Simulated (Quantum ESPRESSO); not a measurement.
Set up this calculation in Quantum ESPRESSO 7.5, as the native input.

```
Task                : single point
Functional          : PBE
Potentials or basis : SSSP 1.3 efficiency PBE
Cutoff              : 748 eV
Density cutoff      : 5987 eV
k mesh              : 9 × 9 × 9
Occupations         : fermi-dirac, width 0.05 eV
Spin                : no spin polarisation
Mixing beta         : 0.5
Most SCF iterations : 120
SCF threshold       : 6e-10 Ry
```

Crystal: Cu2O.

```xyz
3
Lattice="0.0000 2.5114 2.5114 2.5114 0.0000 2.5114 2.5114 2.5114 0.0000" Properties=species:S:1:pos:R:3 pbc="T T T"
Cu    1.2557    1.2557    1.2557
Cu    3.7671    3.7671    3.7671
O     0.0000    0.0000    0.0000
```

The cell was built by a generator and needn't be a form met in nature.

The input as run:

pw.in

```
&CONTROL
  calculation = 'scf'
  prefix = 'pwscf'
  outdir = './tmp'
  pseudo_dir = './pseudo'
  tprnfor = .true.
  tstress = .true.
  disk_io = 'nowf'
/
&SYSTEM
  ibrav = 0
  nat = 3
  ntyp = 2
  ecutwfc = 55
  ecutrho = 440
  nbnd = 21
  occupations = 'smearing'
  smearing = 'fd'
  degauss = 0.00367493
/
&ELECTRONS
  conv_thr = 6d-10
  electron_maxstep = 120
  mixing_beta = 0.5
/
ATOMIC_SPECIES
Cu    63.5460 Cu.paw.z_11.ld1.psl.v1.0.0-low.upf
O     15.9990 O.pbe-n-kjpaw_psl.0.1.UPF
CELL_PARAMETERS angstrom
   0.0000000000    2.5114057800    2.5114057800
   2.5114057800    0.0000000000    2.5114057800
   2.5114057800    2.5114057800    0.0000000000
ATOMIC_POSITIONS crystal
Cu     0.2500000000    0.2500000000    0.2500000000
Cu     0.7500000000    0.7500000000    0.7500000000
O      0.0000000000    0.0000000000    0.0000000000
K_POINTS automatic
9 9 9 0 0 0
```

Potentials or basis: SSSP 1.3 efficiency PBE.

Launch:

```bash
$ OMP_NUM_THREADS=1 pw.x -in pw.in > pw.out
```

It gave:

| Property | Result |
| --- | --- |
| Pressure | 12.2 GPa |
| Band gap on the k mesh | none (metal or under the smearing width) |

Caveat: the run has no spin polarisation; semilocal functionals often make such compounds metallic where correlation or magnetic order opens a gap, which also shifts bond lengths.

Wall time 19 s on 1 thread of Intel(R) Xeon(R) Platinum 8488C (Sapphire Rapids), with other jobs on the host, peak memory 0.18 GiB.
